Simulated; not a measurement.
**Pd₂PtS₆ (P-31m) at 2 levels of theory**

One geometry, relaxed with PBE; plane waves with PAW potentials, scalar-relativistic. No spin polarisation. Gaps are the least over mesh and band path; pressure is positive in compression.

```
CELL_PARAMETERS angstrom
6.17050 0.00000 0.00000
-3.08525 5.34381 0.00000
0.00000 0.00000 6.27309
ATOMIC_POSITIONS crystal
Pd 0.66667 0.33333 0.00000
Pd 0.33333 0.66667 0.00000
Pt 0.00000 0.00000 0.00000
S 0.66688 0.66688 0.19700
S 0.33312 0.00000 0.19700
S 0.00000 0.33312 0.19700
S 0.00000 0.66688 0.80300
S 0.66688 0.00000 0.80300
S 0.33312 0.33312 0.80300
```

```
level  cutoff (eV)  k mesh  gap (eV)  pressure (GPa)
  PBE          420   6×6×6      1.00             0.0
```

What comes out on the same cell with r2SCAN?

```csv
level,cutoff (eV),k mesh,gap (eV),pressure (GPa)
r2SCAN,500,6×6×6,1.15,-1.8
```

Spin-orbit coupling matters for the bands of heavy elements and is left out. The cell holds layers, chains or molecules and no dispersion correction was added, so their binding is poorly described.

The structure comes from a generated guess; another structure or a mixture of phases may lie lower.

Wall time of the runs with 9 atoms in the input, where recorded: PBE cell relaxation, 25 s; PBE single point, 2 min; r2SCAN single point, 2.9 min. They ran on one thread of Intel Xeon 6975P-C (Granite Rapids). Each time covers all that its run computed. The hosts were shared with other jobs. The program was a development build.
